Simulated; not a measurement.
A trial cell of C, before relaxation:

```
CELL_PARAMETERS angstrom
2.43284 0.00000 0.00000
-1.21642 2.10690 0.00000
0.00000 0.00000 2.73433
ATOMIC_POSITIONS crystal
C 0.00000 0.50000 0.66667
C 0.50000 0.50000 0.33333
C 0.50000 0.00000 0.00000
```

Method: DFT PBE, scalar-relativistic, plane waves, PAW. Cutoff 420 eV, Gaussian smearing, Γ-centred meshes. Cell and atoms relax first on a coarse mesh and then on a converged one. In between, the cell is made exact in the group found at 0.06 Å. The steps can't lower the symmetry of their start. No spin polarisation.

A guess keeps its type if space group and coordination stay and the shape of the cell changes little (axis ratios within about 15 %, angles within 6°); the volume may change.

Question: Does this structure survive the relaxation?

Answer: It keeps its type. The symmetry stays P6_222 (No. 180). The volume per atom grows by 17.4 %, from 4.7 to 5.5 Å³. The shortest distance goes from 1.52 Å (C–C) to 1.60 Å (C–C). The ratio c/a of the conventional cell changes by a factor of 0.96. Counting neighbours within 15 % of an atom's shortest distance, the start has C 4 and the end C 4.

The last run used a 12×12×10 mesh (in the run's order of axes) for its 3-atom cell and Gaussian smearing of 0.02 eV. Symmetry constrained the relaxation, so the result can be a saddle point.

Wall-clock times with 3 atoms in the input, where recorded: PBE single point, 0.48 s; PBE cell relaxation (2 runs), 4.3 to 5 s each. They ran on one thread of Intel Xeon Gold 6455B (Sapphire Rapids). Launch command: `dft run input.yaml --threads 1 --pin off --max-ram 2048MiB --backend cpu --events-out ev --progress --plain --runs-dir out`. This isn't a like-for-like benchmark. The hosts were shared, and the program was a development build.
